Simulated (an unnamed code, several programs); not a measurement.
An ordered 4-atom cell of MgZnO2 on the zincblende lattice (R3m), relaxed with r2SCAN in the unnamed code (plane waves, PAW): space group R3m (No. 160), trigonal; a = 3.228 Å, c = 15.709 Å in the conventional setting, 11.81 Å³ an atom. Mg is surrounded by 4 O at 1.96–1.97 Å; Zn is surrounded by 4 O at 1.97–1.98 Å; O is surrounded by 3 Mg at 1.96 Å and 1 Zn at 1.97 Å; O is surrounded by 1 Mg at 1.97 Å and 3 Zn at 1.98 Å. The cell was then scaled with its shape and fractional coordinates held, which makes it stiffer than a relaxed compression. Computed, not measured; no magnetism was allowed, and whether the structure is a known phase isn't checked.

```csv
V (Å³/atom),E (meV/atom)
11.101,20.31
11.810,0.00
12.164,4.32
12.518,16.45
```

Task: Pass a cubic E = c₀ + c₁u + c₂u² + c₃u³, with u = V − 11.898 Å³, through these points.

Result: c₀ = 0.27, c₁ = +6.211, c₂ = 35.254, c₃ = -5.1286 (meV and Å³).

Task: Where is the minimum, and what bulk modulus follows?

Result: dE/du = 0 at u = -0.086, so V₀ = 11.81 Å³. B = V₀ d²E/dV² = 11.81 × (2c₂ + 6c₃u) = 11.81 × 73.168 = 864 meV/Å³, and 1 meV/Å³ is 0.16022 GPa: 138 GPa. A third-order Birch-Murnaghan fit to all five points gives 11.81 Å³ and 137 GPa.

Task: Predict the energy and the pressure at the withheld volume, 11.455 Å³.

Result: With u = -0.443: E ≈ 4.88 meV and P = −dE/dV ≈ +4.49 GPa. The run gives 4.81 meV and, from its stress, +4.47 GPa.

Cost: 5 of the runs behind this (r2SCAN single point; inputs of 4 atoms) took 13 to 18 s of wall time each (median 18 s), on 2 threads of Arm Neoverse N1. Launch command: `dft run input.yaml --threads 2 --pin off --max-ram 2764MiB --backend cpu --events-out ev --progress --plain --runs-dir out`. The hosts were shared, so the times are rough. The unnamed code was a development build.
